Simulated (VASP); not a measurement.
**VASP 6.6.1 run: GeSe**

INCAR

```
IBRION = -1
NSW = 0
MAGMOM = -1 1
LASPH = .TRUE.
GGA = PE
NELM = 120
PREC = Accurate
LREAL = .FALSE.
ISIF = 2
SIGMA = 0.02
ISMEAR = -1
ISPIN = 2
LWAVE = .FALSE.
LCHARG = .FALSE.
NBANDS = 17
EDIFF = 1E-7
ENCUT = 520
```

KPOINTS

```
KPOINTS created by Atomic Simulation Environment
0
Gamma
8 8 8
0 0 0
```

POSCAR

```
Ge Se
 1.0000000000000000
     0.0000000000000000    2.8108905653999998    2.6984549428000002
     2.8108905653999998    0.0000000000000000    2.6984549428000002
     2.8108905653999998    2.8108905653999998    0.0000000000000000
 Ge  Se
   1   1
Cartesian
  0.0000000000000000  0.0000000000000000  0.0000000000000000
  2.8108905653999994  2.8108905653999994  2.6984549427999998
```

The recommended PBE PAW datasets give the neutral cell 20 valence electrons.

Command

```
mpirun -np 1 vasp_std
```

OSZICAR

```
N       E                     dE             d eps       ncg     rms          rms(c)
DAV:   1     0.117135019793E+03    0.11714E+03   -0.10146E+04  4381   0.246E+03
DAV:   2     0.585223462153E+01   -0.11128E+03   -0.10719E+03  4493   0.452E+02
DAV:   3    -0.781207731155E+01   -0.13664E+02   -0.13548E+02  4695   0.100E+02
DAV:   4    -0.814875818678E+01   -0.33668E+00   -0.33637E+00  4853   0.158E+01
DAV:   5    -0.815298409205E+01   -0.42259E-02   -0.42256E-02  4939   0.210E+00    0.744E+00
DAV:   6    -0.834658026001E+01   -0.19360E+00   -0.33494E-01  5736   0.577E+00    0.341E+00
DAV:   7    -0.838065445411E+01   -0.34074E-01   -0.68880E-02  5232   0.288E+00    0.150E+00
DAV:   8    -0.838321991714E+01   -0.25655E-02   -0.93935E-03  4611   0.759E-01    0.552E-01
DAV:   9    -0.838410855443E+01   -0.88864E-03   -0.23388E-03  4691   0.383E-01    0.159E-01
DAV:  10    -0.838407526550E+01    0.33289E-04   -0.38534E-04  5042   0.146E-01    0.468E-02
DAV:  11    -0.838408609071E+01   -0.10825E-04   -0.35871E-05  4933   0.659E-02    0.280E-02
DAV:  12    -0.838409400173E+01   -0.79110E-05   -0.13302E-05  4684   0.348E-02    0.979E-03
DAV:  13    -0.838409479675E+01   -0.79502E-06   -0.15798E-06  5072   0.105E-02    0.262E-03
DAV:  14    -0.838409484265E+01   -0.45899E-07   -0.27136E-07  5087   0.687E-03
   1 F= -.83840948E+01 E0= -.83840945E+01  d E =-.674206E-06  mag=    -0.0000
```

Standard output (part)

```
POSCAR found type information on POSCAR GeSe
 POSCAR found :  2 types and       2 ions
 LDA part: xc-table for (Slater+PW92), standard interpolation
 POSCAR, INCAR and KPOINTS ok, starting setup
 WAVECAR not read
 entering main loop
```

It converged. Results: pressure 4.5 GPa; magnetic moment of the cell 0.00 μB.

On sound settings PBE gives a gap of 0.37 eV on its mesh and a pressure of 4.5 GPa for the intended cell.

The run took about 76 s on one core of a shared host (Intel Xeon Platinum 8488C) and held 0.23 GiB at most.
